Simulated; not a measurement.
## Calculated with an electronic-structure code: CuMoO3, relaxation

Run with:

```bash
dft run input.yaml --threads 2 --pin off --max-ram 2560MiB --backend cpu --events-out ev --progress --plain --runs-dir out
```

input.yaml:

```yaml
crystal:
  lattice:
    - [2.560196, 4.434387, 0.0]
    - [-2.560196, 4.434387, 0.0]
    - [0.0, -2.956258, 4.840791]
  atoms:
    - { symbol: Cu, position: [0.14183, 0.14183, 0.42549] }
    - { symbol: Cu, position: [0.85817, 0.85817, 0.57451] }
    - { symbol: O, position: [0.44695, 0.71405, 0.2295] }
    - { symbol: O, position: [0.0685, 0.44695, 0.2295] }
    - { symbol: O, position: [0.71405, 0.0685, 0.2295] }
    - { symbol: O, position: [0.55305, 0.28595, 0.7705] }
    - { symbol: O, position: [0.9315, 0.55305, 0.7705] }
    - { symbol: O, position: [0.28595, 0.9315, 0.7705] }
    - { symbol: Mo, position: [0.35471, 0.35471, 0.06413] }
    - { symbol: Mo, position: [0.64529, 0.64529, 0.93587] }
  symmetry: { tolerance: 0.0003 }
kpoints:
  mp_grid: { grid: [4, 4, 4], shift: [0, 0, 0] }
magnetization:
  spin_polarized: false
scf:
  occupations: { method: gaussian, width: 0.0132 }
  lower_state_search: "off"
hamiltonian:
  pseudopotentials: { kind: paw }
  xc: pbe
basis:
  ecutwfc: 420
  fft_grid_basis: typed
relax:
  max_steps: 40
  cell: { p_target: 0.0 }
  f_tol: 0.03
output:
  forces: true
  stress: true
  eigenvalues: true
  bader: true
  populations: true
  elf: true
  write_potential: true
  volumetric_format: npy
  dos:
    e_range: [-12, 8]
    de: 0.05
    projected: { site_lists: { Cu: [Cu], Mo: [Mo], O: [O] } }
checkpoint:
  read: saved_state
```

Origin of the cell: a known structure type with other elements, at an estimated volume, so it need not be a known compound.

The saved state is a converged single point of the same cell.

Steps («new basis» is an SCF on plane waves selected anew at the same cell):

```
step  ΔF (meV/atom)  max force component (eV/Å)  P (GPa)  volume (Å³)  SCF iterations   step was
   1            0.0                       1.312     9.72       109.91               6   accepted
   2          -23.0                       0.843     0.42       112.93               9   accepted
   3          -30.3                       0.526    -1.92       112.96               7   accepted
   4          -40.6                       0.328    -2.25       111.05               9   accepted
   5          -43.8                       0.102    -0.38       110.29               9   accepted
   6          -44.6                       0.059     0.51       109.58               7   accepted
   7          -44.7                       0.035     0.18       109.84               7   accepted
   8          -44.7                       0.018     0.12       109.95               8   accepted
   9          -44.7                       0.014    -0.15       110.05               7   accepted
  10          -44.7                       0.003     0.03       109.99               7   accepted
  11          -45.5                       0.003     0.13       109.99              10  new basis
  12          -45.6                       0.008     0.04       110.08               6   accepted
  13          -45.6                       0.008     0.05       110.08               9  new basis
  14          -45.6                       0.003     0.00       110.14               6   accepted
  15          -45.6                       0.003     0.00       110.14               6  new basis
```

Step 1, with forces in eV/Å:

```xyz
10
Lattice="2.560 4.434 0.000 -2.560 4.434 0.000 0.000 -2.956 4.841" Properties=species:S:1:pos:R:3:forces:R:3 pbc="T T T" step=1
Cu    0.000    0.000    2.060    0.000    0.000   -0.155
Cu    0.000    5.913    2.781    0.000    0.000    0.155
O    -0.684    4.470    1.111   -0.844    0.881    0.733
O    -0.969    1.607    1.111   -0.341   -1.171    0.733
O     1.653    2.792    1.111    1.185    0.290    0.733
O     0.684    1.443    3.730    0.844   -0.881   -0.733
O     0.969    4.305    3.730    0.341    1.171   -0.733
O    -1.653    3.121    3.730   -1.185   -0.290   -0.733
Mo    0.000    2.956    0.310    0.000    0.000   -1.312
Mo    0.000    2.956    4.530    0.000    0.000    1.312
```

Step 2, with forces in eV/Å:

```xyz
10
Lattice="2.580 4.468 0.000 -2.580 4.468 0.000 0.000 -2.979 4.899" Properties=species:S:1:pos:R:3:forces:R:3 pbc="T T T" step=2
Cu    0.000    0.000    2.100    0.000    0.000   -0.157
Cu    0.000    5.957    2.799    0.000    0.000    0.157
O    -0.722    4.510    1.126   -0.343    0.306    0.244
O    -0.965    1.588    1.126   -0.093   -0.450    0.244
O     1.687    2.838    1.126    0.436    0.144    0.244
O     0.722    1.448    3.773    0.343   -0.306   -0.244
O     0.965    4.369    3.773    0.093    0.450   -0.244
O    -1.687    3.119    3.773   -0.436   -0.144   -0.244
Mo    0.000    2.979    0.306    0.000    0.000   -0.843
Mo    0.000    2.979    4.593    0.000    0.000    0.843
```

Step 3, with forces in eV/Å:

```xyz
10
Lattice="2.574 4.458 0.000 -2.574 4.458 0.000 0.000 -2.972 4.923" Properties=species:S:1:pos:R:3:forces:R:3 pbc="T T T" step=3
Cu    0.000    0.000    2.125    0.000    0.000   -0.169
Cu    0.000    5.943    2.799    0.000    0.000    0.169
O    -0.745    4.496    1.135   -0.091    0.136    0.091
O    -0.948    1.564    1.135   -0.073   -0.147    0.091
O     1.693    2.855    1.135    0.164    0.011    0.091
O     0.745    1.447    3.788    0.091   -0.136   -0.091
O     0.948    4.379    3.788    0.073    0.147   -0.091
O    -1.693    3.089    3.788   -0.164   -0.011   -0.091
Mo    0.000    2.972    0.276    0.000    0.000   -0.526
Mo    0.000    2.972    4.647    0.000    0.000    0.526
```

Step 4, with forces in eV/Å:

```xyz
10
Lattice="2.535 4.391 0.000 -2.535 4.391 0.000 0.000 -2.928 4.987" Properties=species:S:1:pos:R:3:forces:R:3 pbc="T T T" step=4
Cu    0.000    0.000    2.156    0.000    0.000   -0.071
Cu    0.000    5.855    2.831    0.000    0.000    0.071
O    -0.759    4.433    1.168    0.106    0.003   -0.127
O    -0.925    1.518    1.168   -0.056    0.091   -0.127
O     1.683    2.832    1.168   -0.050   -0.094   -0.127
O     0.759    1.422    3.819   -0.106   -0.003    0.127
O     0.925    4.338    3.819    0.056   -0.091    0.127
O    -1.683    3.024    3.819    0.050    0.094    0.127
Mo    0.000    2.928    0.225    0.000    0.000   -0.328
Mo    0.000    2.928    4.762    0.000    0.000    0.328
```

Step 5, with forces in eV/Å:

```xyz
10
Lattice="2.504 4.337 0.000 -2.504 4.337 0.000 0.000 -2.891 5.078" Properties=species:S:1:pos:R:3:forces:R:3 pbc="T T T" step=5
Cu    0.000    0.000    2.204    0.000    0.000   -0.102
Cu    0.000    5.782    2.874    0.000    0.000    0.102
O    -0.746    4.372    1.179   -0.046    0.077    0.023
O    -0.909    1.505    1.179   -0.044   -0.078    0.023
O     1.655    2.797    1.179    0.090    0.001    0.023
O     0.746    1.411    3.899    0.046   -0.077   -0.023
O     0.909    4.277    3.899    0.044    0.078   -0.023
O    -1.655    2.986    3.899   -0.090   -0.001   -0.023
Mo    0.000    2.891    0.167    0.000    0.000   -0.009
Mo    0.000    2.891    4.911    0.000    0.000    0.009
```

Step 6, with forces in eV/Å:

```xyz
10
Lattice="2.503 4.336 0.000 -2.503 4.336 0.000 0.000 -2.891 5.048" Properties=species:S:1:pos:R:3:forces:R:3 pbc="T T T" step=6
Cu    0.000    0.000    2.178    0.000    0.000   -0.016
Cu    0.000    5.781    2.870    0.000    0.000    0.016
O    -0.750    4.380    1.175   -0.011   -0.018   -0.010
O    -0.915    1.497    1.175    0.021   -0.001   -0.010
O     1.664    2.796    1.175   -0.010    0.019   -0.010
O     0.750    1.402    3.873    0.011    0.018    0.010
O     0.915    4.285    3.873   -0.021    0.001    0.010
O    -1.664    2.986    3.873    0.010   -0.019    0.010
Mo    0.000    2.891    0.175    0.000    0.000   -0.059
Mo    0.000    2.891    4.873    0.000    0.000    0.059
```

Step 7, with forces in eV/Å:

```xyz
10
Lattice="2.510 4.347 0.000 -2.510 4.347 0.000 0.000 -2.898 5.034" Properties=species:S:1:pos:R:3:forces:R:3 pbc="T T T" step=7
Cu    0.000    0.000    2.160    0.000    0.000   -0.010
Cu    0.000    5.796    2.874    0.000    0.000    0.010
O    -0.748    4.388    1.172   -0.035   -0.008   -0.020
O    -0.916    1.505    1.172    0.024   -0.027   -0.020
O     1.665    2.801    1.172    0.011    0.034   -0.020
O     0.748    1.408    3.862    0.035    0.008    0.020
O     0.916    4.291    3.862   -0.024    0.027    0.020
O    -1.665    2.995    3.862   -0.011   -0.034    0.020
Mo    0.000    2.898    0.167    0.000    0.000    0.020
Mo    0.000    2.898    4.867    0.000    0.000   -0.020
```

Step 8, with forces in eV/Å:

```xyz
10
Lattice="2.514 4.355 0.000 -2.514 4.355 0.000 0.000 -2.903 5.021" Properties=species:S:1:pos:R:3:forces:R:3 pbc="T T T" step=8
Cu    0.000    0.000    2.149    0.000    0.000    0.005
Cu    0.000    5.806    2.872    0.000    0.000   -0.005
O    -0.754    4.395    1.166   -0.003    0.000    0.009
O    -0.915    1.504    1.166    0.002   -0.002    0.009
O     1.669    2.810    1.166    0.001    0.003    0.009
O     0.754    1.411    3.856    0.003    0.000   -0.009
O     0.915    4.302    3.856   -0.002    0.002   -0.009
O    -1.669    2.996    3.856   -0.001   -0.003   -0.009
Mo    0.000    2.903    0.169    0.000    0.000   -0.018
Mo    0.000    2.903    4.852    0.000    0.000    0.018
```

Step 9, with forces in eV/Å:

```xyz
10
Lattice="2.512 4.351 0.000 -2.512 4.351 0.000 0.000 -2.901 5.033" Properties=species:S:1:pos:R:3:forces:R:3 pbc="T T T" step=9
Cu    0.000    0.000    2.156    0.000    0.000    0.006
Cu    0.000    5.802    2.878    0.000    0.000   -0.006
O    -0.755    4.392    1.168    0.011   -0.005   -0.014
O    -0.914    1.502    1.168   -0.001    0.012   -0.014
O     1.668    2.809    1.168   -0.010   -0.007   -0.014
O     0.755    1.410    3.865   -0.011    0.005    0.014
O     0.914    4.300    3.865    0.001   -0.012    0.014
O    -1.668    2.993    3.865    0.010    0.007    0.014
Mo    0.000    2.901    0.166    0.000    0.000    0.002
Mo    0.000    2.901    4.867    0.000    0.000   -0.002
```

Step 11, with forces in eV/Å:

```xyz
10
Lattice="2.512 4.351 0.000 -2.512 4.351 0.000 0.000 -2.901 5.031" Properties=species:S:1:pos:R:3:forces:R:3 pbc="T T T" step=11
Cu    0.000    0.000    2.156    0.000    0.000    0.002
Cu    0.000    5.801    2.876    0.000    0.000   -0.002
O    -0.754    4.391    1.168   -0.003    0.001    0.002
O    -0.914    1.502    1.168    0.000   -0.003    0.002
O     1.668    2.809    1.168    0.003    0.002    0.002
O     0.754    1.410    3.864    0.003   -0.001   -0.002
O     0.914    4.299    3.864    0.000    0.003   -0.002
O    -1.668    2.993    3.864   -0.003   -0.002   -0.002
Mo    0.000    2.901    0.167    0.000    0.000   -0.001
Mo    0.000    2.901    4.865    0.000    0.000    0.001
```

Step 15, with forces in eV/Å:

```xyz
10
Lattice="2.507 4.343 0.000 -2.507 4.343 0.000 0.000 -2.895 5.057" Properties=species:S:1:pos:R:3:forces:R:3 pbc="T T T" step=15
Cu    0.000    0.000    2.171    0.000    0.000   -0.002
Cu    0.000    5.790    2.887    0.000    0.000    0.002
O    -0.753    4.383    1.171    0.001   -0.001    0.001
O    -0.912    1.499    1.171    0.001    0.001    0.001
O     1.665    2.804    1.171   -0.002    0.000    0.001
O     0.753    1.407    3.886   -0.001    0.001   -0.001
O     0.912    4.292    3.886   -0.001   -0.001   -0.001
O    -1.665    2.987    3.886    0.002    0.000   -0.001
Mo    0.000    2.895    0.165    0.000    0.000    0.003
Mo    0.000    2.895    4.892    0.000    0.000   -0.003
```

- Free energy lowered by: 45.6 meV/atom
- Volume change: 0.20 %
- Final pressure: 0.00 GPa
- Relaxation steps listed: 15
- Gap on the mesh: none (metal)

Caveats: no moments, though an odd count or open d shells may carry them; the k mesh is coarse if the cell is a metal; the relaxation held the start's symmetry, so the end may be a saddle point.

Time: 2.8 min on 2 threads of Arm Neoverse N1 (shared host), peak memory 0.48 GiB, from a saved density.
